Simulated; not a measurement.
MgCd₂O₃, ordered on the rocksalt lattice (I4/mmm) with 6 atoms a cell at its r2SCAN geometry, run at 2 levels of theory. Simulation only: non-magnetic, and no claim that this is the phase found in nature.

The PBE+SOC input:
```yaml
crystal:
  lattice:
    - [-1.6234375182, 1.6234375182, 6.8360234046]
    - [1.6234375182, -1.6234375182, 6.8360234046]
    - [1.6234375182, 1.6234375182, -6.8360234046]
  atoms:
    - { symbol: Mg, position: [0.0, 0.0, 0.0] }
    - { symbol: O, position: [0.8434089788, 0.8434089788, 0.0] }
    - { symbol: Cd, position: [0.3342010447, 0.3342010447, 0.0] }
    - { symbol: O, position: [0.1565910212, 0.1565910212, 0.0] }
    - { symbol: Cd, position: [0.6657989553, 0.6657989553, 0.0] }
    - { symbol: O, position: [0.5, 0.5, 0.0] }
kpoints:
  mp_grid: { grid: [10, 10, 10] }
  band_path:
    path:
      - [0.0, 0.0, 0.0]
      - [0.0, 0.0, 0.5]
      - [0.25, 0.25, 0.25]
      - [0.0, 0.5, 0.0]
      - [0.5, 0.5, -0.5]
      - [0.2640995121, 0.7359004879, -0.2640995121]
      - [-0.2640995121, 0.2640995121, 0.2640995121]
      - [-0.0281990241, 0.0281990241, 0.5]
      - [0.5, 0.5, -0.0281990241]
      - [-0.088542, 0.421875, 0.088542]
    npoints: 1
hamiltonian:
  xc: pbe
scf:
  occupations: { method: fermi_dirac, width: 0.02 }
  n_extra_bands: 10
magnetization:
  noncollinear: true
  spin_orbit: true
output:
  forces: true
  stress: true
  eigenvalues: true
```

Main results, then, where recorded, the levels near the gap in eV from the Fermi energy (columns number the bands from 0), one row a point of the path (Γ, X, P, N, M, S, S₀, R, G, (-0.089, 0.422, 0.089)):
```
Crystal: 6 atoms, lattice volume = 72.067 Å³
Symmetry: 16 space group operations + 16 with time reversal
Magnetic group: BNS 139.532 (UNI 1192)
```
```
Basis set: ecut = 420 eV, 1403 PW (Γ), FFT grids on a1+a3, a2+a3, a3
k-points: 102 of 1000
SCF converged after 10 iterations
Free energy (F): -20141.880265 eV
Fermi energy:    11.718832 eV
--- Forces (eV/Å), atoms counted from 1 ---
  atom   1  Mg      0.00000      0.00000      0.00000
  atom   2  O       0.00000      0.00000      0.05841
  atom   3  Cd      0.00000      0.00000    -0.04211
  atom   4  O       0.00000      0.00000    -0.05841
  atom   5  Cd      0.00000      0.00000      0.04211
  atom   6  O       0.00000      0.00000      0.00000
--- Stress (GPa, compression-positive) ---
        5.125751       0.000000       0.000000
        0.000000       5.125751       0.000000
        0.000000       0.000000       5.156472
  P = ⅓ Tr σ = 5.1360 GPa (51.360 kbar)
```
```tsv
band_58	band_59	band_60	band_61	band_62	band_63	band_64	band_65	band_66	band_67	band_68	band_69	band_70	band_71	band_72	band_73
-2.173	-2.173	-2.108	-2.108	-1.567	-1.567	-1.265	-1.265	-1.239	-1.239	0.155	0.155	4.474	4.474	5.594	5.594
-2.660	-2.660	-2.552	-2.552	-2.419	-2.419	-2.331	-2.331	-1.958	-1.958	4.278	4.278	5.354	5.354	8.083	8.083
-2.746	-2.746	-2.453	-2.453	-2.383	-2.383	-2.359	-2.359	-1.972	-1.972	4.362	4.362	5.201	5.201	8.233	8.233
-1.802	-1.802	-1.348	-1.348	-0.391	-0.391	-0.233	-0.233	-0.228	-0.228	4.358	4.358	4.837	4.837	6.050	6.050
-2.578	-2.578	-2.027	-2.027	-1.965	-1.965	-1.248	-1.248	-1.216	-1.216	2.161	2.161	2.619	2.619	5.578	5.578
-1.474	-1.474	-1.353	-1.353	-0.422	-0.422	-0.255	-0.255	-0.231	-0.231	4.207	4.207	4.874	4.874	6.125	6.125
-1.474	-1.474	-1.353	-1.353	-0.422	-0.422	-0.255	-0.255	-0.231	-0.231	4.207	4.207	4.874	4.874	6.125	6.125
-2.639	-2.639	-2.557	-2.557	-2.410	-2.410	-2.324	-2.324	-1.908	-1.908	4.325	4.325	5.358	5.358	8.073	8.073
-2.639	-2.639	-2.557	-2.557	-2.410	-2.410	-2.324	-2.324	-1.908	-1.908	4.325	4.325	5.358	5.358	8.073	8.073
-1.699	-1.699	-1.349	-1.349	-0.400	-0.400	-0.237	-0.237	-0.227	-0.227	4.335	4.335	4.839	4.839	6.064	6.064
```

With PBE+SOC the valence top lies at k = (-0.089, 0.422, 0.089) and the conduction bottom at Γ, 0.38 eV higher; the smallest vertical gap, at Γ, is 1.39 eV.

PBE0. Against the first input these blocks differ (the band path and keys that only write files left aside):
```yaml
kpoints:
  mp_grid: { grid: [6, 6, 6] }
hamiltonian:
  xc: pbe0
scf:
  occupations: { method: fixed }
  n_extra_bands: 5
```
(magnetization left out)

```
Basis set: ecut = 420 eV, 1403 PW (Γ), FFT grids on a1+a3, a2+a3, a3
k-points: 30 of 216
Exchange kernel: α = 0.2500, full range, Wigner–Seitz truncation, v(0) = 20127.5215 eV·Å³, q-mesh 6×6×6
hybrid outer 1: dexx = +3.927e-2 eV, tail = 1.39e-4 eV
hybrid outer 2: dexx = +1.632e-6 eV, tail = 9.14e-8 eV, Δε = 3.19e-3 eV, ΔF = 8.37e-3 eV/Å
hybrid outer 3: dexx = +1.162e-9 eV, tail = 5.93e-10 eV, Δε = 1.83e-4 eV, ΔF = 3.55e-4 eV/Å
hybrid SCF converged: 3 outer / 16 inner (+5 warm-up)
Free energy (F): -20142.685562 eV
Fermi energy:    10.007753 eV
--- Forces (eV/Å), atoms counted from 1 ---
  atom   1  Mg      0.00000      0.00000      0.00000
  atom   2  O       0.00000      0.00000    -0.05163
  atom   3  Cd      0.00000      0.00000      0.11549
  atom   4  O       0.00000      0.00000      0.05163
  atom   5  Cd      0.00000      0.00000    -0.11549
  atom   6  O       0.00000      0.00000      0.00000
--- Stress (GPa, compression-positive) ---
       -0.256039       0.000000       0.000000
        0.000000      -0.256039       0.000000
        0.000000       0.000000      -0.506801
  P = ⅓ Tr σ = -0.3396 GPa (-3.396 kbar)
```
```tsv
band_29	band_30	band_31	band_32	band_33	band_34	band_35	band_36
-2.024	-2.024	-1.355	-1.051	-1.051	2.448	7.165	8.306
-2.612	-2.493	-2.367	-2.249	-1.783	7.050	8.172	10.913
-2.695	-2.398	-2.301	-2.301	-1.797	7.142	7.995	11.052
-1.719	-1.197	-0.157	-0.004	0.000	6.852	7.401	8.777
-2.380	-1.839	-1.839	-1.049	-1.049	4.427	5.127	8.312
-1.340	-1.203	-0.183	-0.029	-0.001	6.714	7.394	8.911
-1.340	-1.203	-0.183	-0.029	-0.001	6.714	7.394	8.911
-2.590	-2.498	-2.356	-2.241	-1.735	7.099	8.174	10.907
-2.590	-2.498	-2.356	-2.241	-1.735	7.099	8.174	10.907
-1.592	-1.198	-0.166	-0.009	0.002	6.834	7.391	8.804
```

PBE0 gives an indirect gap of 2.45 eV, from k = (-0.089, 0.422, 0.089) to Γ; the least direct gap is 3.50 eV at Γ. With the atoms held, the mean pressure is -0.3 GPa (compression positive). (The program warns that its thresholds are loose for a hybrid's stress.)

Small level splittings and stresses of the hybrids carry the error of their coarser meshes.

Totals of different functionals, or with and without spin-orbit coupling, can't be compared.

Only the levels marked +SOC include spin-orbit coupling.

Run times: 5 timed runs behind this (inputs of 6 atoms) took 6.5 to 87 s of wall time each (median 49 s), on 2 threads of AMD EPYC 7R13 (Zen 3), plus one NVIDIA H100 GPU for 2 of the runs. For example: PBE band structure, 6.5 s on 2 threads; r2SCAN relaxation, 49 s on 2 threads; PBE0 single point, 59 s on one NVIDIA H100 GPU, with 2 threads; PBE relaxation, 87 s on 2 threads. Launch command of the longest: `dft run input.yaml --threads 2 --pin off --max-ram 20275MiB --backend cpu --events-out ev --progress --plain --runs-dir out`. The times give a sense of scale, and aren't a controlled comparison. The hosts were shared, so the times are rough. The program was a development build.
